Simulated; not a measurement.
Theory: DFT PBE, scalar-relativistic, plane waves, PAW. All cells share a 420 eV cutoff and Γ-centred k meshes spaced about 0.3 Å⁻¹ or finer (0.25 for metals, 2π included). No spin polarisation.

These are static total energies at zero pressure.

Compare these two cells of Ca₃Sn₃N₂, each relaxed at this level.

A.

```cif
data_structure
_symmetry_space_group_name_H-M 'Pmmm'
_symmetry_Int_Tables_number 47
_cell_length_a 5.2879
_cell_length_b 5.3661
_cell_length_c 7.2787
_cell_angle_alpha 90.000
_cell_angle_beta 90.000
_cell_angle_gamma 90.000
_cell_volume 206.53
loop_
_atom_site_label
_atom_site_type_symbol
_atom_site_symmetry_multiplicity
_atom_site_Wyckoff_symbol
_atom_site_fract_x
_atom_site_fract_y
_atom_site_fract_z
_atom_site_occupancy
Ca1 Ca 1 g 0.00000 0.50000 0.50000 1
Ca2 Ca 1 b 0.50000 0.00000 0.00000 1
Ca3 Ca 1 d 0.50000 0.00000 0.50000 1
Sn1 Sn 2 t 0.50000 0.50000 0.75093 1
Sn2 Sn 1 e 0.00000 0.50000 0.00000 1
N1 N 2 q 0.00000 0.00000 0.58259 1
```

B.

```cif
data_structure
_symmetry_space_group_name_H-M 'P-3m1'
_symmetry_Int_Tables_number 164
_cell_length_a 3.6099
_cell_length_b 3.6099
_cell_length_c 16.0190
_cell_angle_alpha 90.000
_cell_angle_beta 90.000
_cell_angle_gamma 120.000
_cell_volume 180.79
loop_
_atom_site_label
_atom_site_type_symbol
_atom_site_symmetry_multiplicity
_atom_site_Wyckoff_symbol
_atom_site_fract_x
_atom_site_fract_y
_atom_site_fract_z
_atom_site_occupancy
Ca1 Ca 1 a 0.00000 0.00000 0.00000 1
Ca2 Ca 2 d 0.66667 0.33333 0.16297 1
Sn1 Sn 2 d 0.33333 0.66667 0.34976 1
Sn2 Sn 1 b 0.00000 0.00000 0.50000 1
N1 N 2 d 0.66667 0.33333 0.90254 1
```

Problem. Which form is favoured at zero pressure, and by what margin per atom?

Solution. B is lower, by 193 meV/atom. A has space group Pmmm (No. 47), 25.8 Å³/atom and no gap on its mesh; B has space group P-3m1 (No. 164), 22.6 Å³/atom and no gap. Counting Ca or Sn atoms around N (for each partner element, those within 1.25 times its shortest distance or 1.15 times the sum of covalent radii, where it is the nearest in units of that sum or under 1.3), A has N 4 and B has N 6. A holds N–N pairs (shortest 1.20 Å); in B the shortest N–N distance is 3.61 Å. The denser one is the lower, and pressure would at first widen the difference. Both come from trial cells of a structure search.

With atoms moved at random, B came back, yet its phonons dip to 18i cm⁻¹, so its stability is open. Other cells relaxed within their symmetry can be saddle points.

Wall time of the runs, where recorded: PBE cell relaxation (2 runs, 8 atoms), 55 s to 2.2 min each on one thread; PBE phonon run, 6.5 min on 3 threads. They ran on Intel Xeon 6975P-C (Granite Rapids). Launch command of the longest: `dft run input.yaml --threads 3 --pin off --max-ram 7680MiB --backend cpu --events-out ev --progress --plain --runs-dir out`. Each time covers all that its run computed. The hosts were shared, so the times are rough. The program was a development build.
